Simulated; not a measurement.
**Pb₃S: from a trial structure to a relaxed crystal**

All numbers below come from an electronic-structure code, DFT PBE, scalar-relativistic, plane waves, PAW. Cutoff 420 eV, Γ-centred k mesh, Gaussian smearing, no spin polarisation in the final step.

Pb₃S was placed on the anti-BiF3 (D0_3) structure type (Fm-3m, No. 225), with S in place of Bi, Pb in place of F, at a guessed volume.

```
Pb S
1.0
     0.00000    4.01833    4.01833
     4.01833    0.00000    4.01833
     4.01833    4.01833    0.00000
Pb S
3 1
Direct
  0.50000 0.50000 0.50000
  0.25000 0.25000 0.25000
  0.75000 0.75000 0.75000
  0.00000 0.00000 0.00000
```

Cell and atoms relax at zero pressure; the relaxation can't lower the symmetry of the start. After a coarse first stage the cell is made exact in the group found at 0.06 Å.

Energies over the elements count from the elements' standard structures at the same level, with no empirical corrections.

Problem. Describe the relaxed structure.

Solution. It keeps Fm-3m (No. 225). The result has the BiF3 (D0_3) structure. Conventional cell: a = 7.643 Å. Pb on Wyckoff site b (1 atom of the primitive cell) is coordinated by 8 Pb at 3.31 Å and 6 S at 3.82 Å; Pb on Wyckoff site c (2 atoms of the primitive cell) is coordinated by 4 Pb at 3.31 Å, 4 S at 3.31 Å and 6 Pb at 3.82 Å; S is coordinated by 8 Pb at 3.31 Å and 6 Pb at 3.82 Å.

```xyz
4
Lattice="0.0000 3.8217 3.8217 3.8217 0.0000 3.8217 3.8217 3.8217 0.0000" Properties=species:S:1:pos:R:3 pbc="T T T"
Pb    3.8217    3.8217    3.8217
Pb    1.9109    1.9109    1.9109
Pb    5.7326    5.7326    5.7326
S     0.0000    0.0000    0.0000
```

Problem. What are its volume, energy, density and gap?

Solution. The volume per atom is 27.91 Å³, the density is 9.72 g/cm³ and the energy over the elements is 0.08 eV/atom. The gap on the 10×10×10 mesh is 0 eV (a metal).

The final run used a 10×10×10 mesh on its 4-atom cell and 0.10 eV smearing. For metals, differences of a few meV/atom aren't resolved. Spin–orbit coupling is left out. A structure relaxed within its symmetry needn't be a true minimum.

Cost: 3 runs of about 0.53 core-minutes in all, on Intel Xeon 6975P-C (Granite Rapids) (shared hosts).